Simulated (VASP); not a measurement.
Write the native input for VASP 6.6.1 that does the following.

```yaml
Task: relaxation of cell and atoms
Functional: PBE
Potentials_or_basis: VASP PAW PBE potentials, release 64 (Hf_pv, O)
Cutoff: 600 eV
k_mesh: 4 × 4 × 4
Occupations: gaussian, width 0.05 eV
Spin: no spin polarisation
Further_INCAR_settings: ALGO = Fast; EDIFF = 1e-06; IBRION = 2; EDIFFG = -0.005; NSW = 60; ISIF = 3
```

The structure of Hf2O3 lies in POSCAR:

```
Hf2O3
1.0
    5.1180000000      0.0000000000      0.0000000000
    0.0000000000      5.1857000000      0.0000000000
   -0.8586630598      0.0000000000      5.2138671406
Hf O
4 6
Direct
    0.2755000000      0.0397000000      0.2080000000
    0.7245000000      0.5397000000      0.2920000000
    0.7245000000      0.9603000000      0.7920000000
    0.2755000000      0.4603000000      0.7080000000
    0.5513000000      0.2581000000      0.0199000000
    0.5513000000      0.2419000000      0.5199000000
    0.4487000000      0.7419000000      0.9801000000
    0.0742000000      0.3316000000      0.3467000000
    0.9258000000      0.8316000000      0.1533000000
    0.0742000000      0.1684000000      0.8467000000
```

The cell was built by a generator and needn't be a form met in nature.

One way to write it, as run:

INCAR

```
PREC     = Accurate       # precision mode
ENCUT    = 600            # plane-wave cutoff, eV
EDIFF    = 1E-6           # SCF threshold, eV
ISMEAR   = 0              # smearing method
SIGMA    = 0.05           # smearing width, eV
LREAL    = F              # projectors in reciprocal space
LASPH    = T              # aspherical terms in the spheres
NELM     = 100            # most SCF steps
ALGO     = Fast           # electronic algorithm
ISIF     = 3              # what is computed and relaxed
LWAVE    = F              # write WAVECAR
LCHARG   = F              # write CHGCAR
GGA      = PE             # functional
IBRION   = 2              # ionic algorithm
NSW      = 60             # ionic steps
EDIFFG   = -0.005         # ionic threshold
```

KPOINTS

```
Automatic mesh
0
Gamma
  4 4 4
```

Potentials or basis: VASP PAW PBE potentials, release 64 (Hf_pv, O).

Command:

```sh
$ cat potpaw_PBE.64/Hf_pv/POTCAR potpaw_PBE.64/O/POTCAR > POTCAR
$ mpirun -np 1 vasp_std > vasp.out
```

Results of the run:

```
Relaxed volume                         : 13.56 Å³/atom
Relaxed cell                           : a = 5.074 Å, b = 5.196 Å, c = 5.192 Å, α = 90.77°, β = 97.95°, γ = 89.98°
Space group after relaxing (to 0.05 Å) : P1 (No. 1)
Energy gained by relaxing              : 18.1 meV/atom
Ionic steps                            : 48
Pressure after relaxing                : 0.0 GPa
Largest force after relaxing           : 0.005 eV/Å
Band gap on the k mesh                 : 0.06 eV, indirect (least direct gap 0.65 eV)
```

Caveat: spin-orbit coupling is left out, which moves the levels of the heavy elements.

Wall time 82 min on 1 thread of AMD EPYC 7R13 Processor (Zen 3), with other jobs on the host, peak memory 0.38 GiB.
